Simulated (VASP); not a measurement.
**GePd under changes of volume**

One of the cells (16.272 Å³/atom); the others are scaled copies at fixed shape and fractional positions:

```
CELL_PARAMETERS angstrom
3.19268 0.00000 0.00000
0.00000 3.19268 0.00000
0.00000 0.00000 3.19268
ATOMIC_POSITIONS crystal
Ge 0.00000 0.00000 0.00000
Pd 0.50000 0.50000 0.50000
```

The cell was built by a generator and needn't be a form met in nature.

* Program: VASP 6.6.1
* Functional: r2SCAN
* Potentials or basis: VASP PAW PBE potentials, release 64 (Ge_d, Pd)
* Cutoff: 520 eV
* k mesh: 8 × 8 × 8
* Occupations: fermi-dirac, width 0.05 eV
* Spin: no spin polarisation

```tsv
volume (Å³/atom)	energy over the lowest point (meV/atom)	pressure (GPa)
14.996	9.56	5.4
15.315	1.57	2.2
15.634	0.00	-0.8
16.272	?	?
16.591	25.90	-7.6
16.910	42.77	-9.4
```

**Question.** What does the run at 16.272 Å³/atom give?

**Answer.** Energy over the lowest point 12.83 meV/atom; pressure -5.6 GPa.

Worked out: A Birch-Murnaghan fit of order 3 (a polynomial in V^(-2/3)) to the other rows has its minimum at 15.56 Å³/atom with B0 = V·E''(V) = 141 GPa and B' = 5.4. It gives 12.79 meV/atom at 16.272 Å³/atom, against the run's 12.83, and -dE/dV = -5.6 GPa, against -5.6.

Energies are extrapolated to zero smearing.

Caveats: the PAW data sets were made with another functional, which shifts forces and pressure a little.

Run times: 6 timed runs behind this (r2SCAN equation of state; inputs of 2 atoms) needed 39 to 51 s of wall time each (median 45 s), on one MPI rank of Intel Xeon Platinum 8488C (Sapphire Rapids). Launch command: `mpirun -np 1 vasp_std > vasp.out`. The hosts were shared with other jobs, which can slow a run.
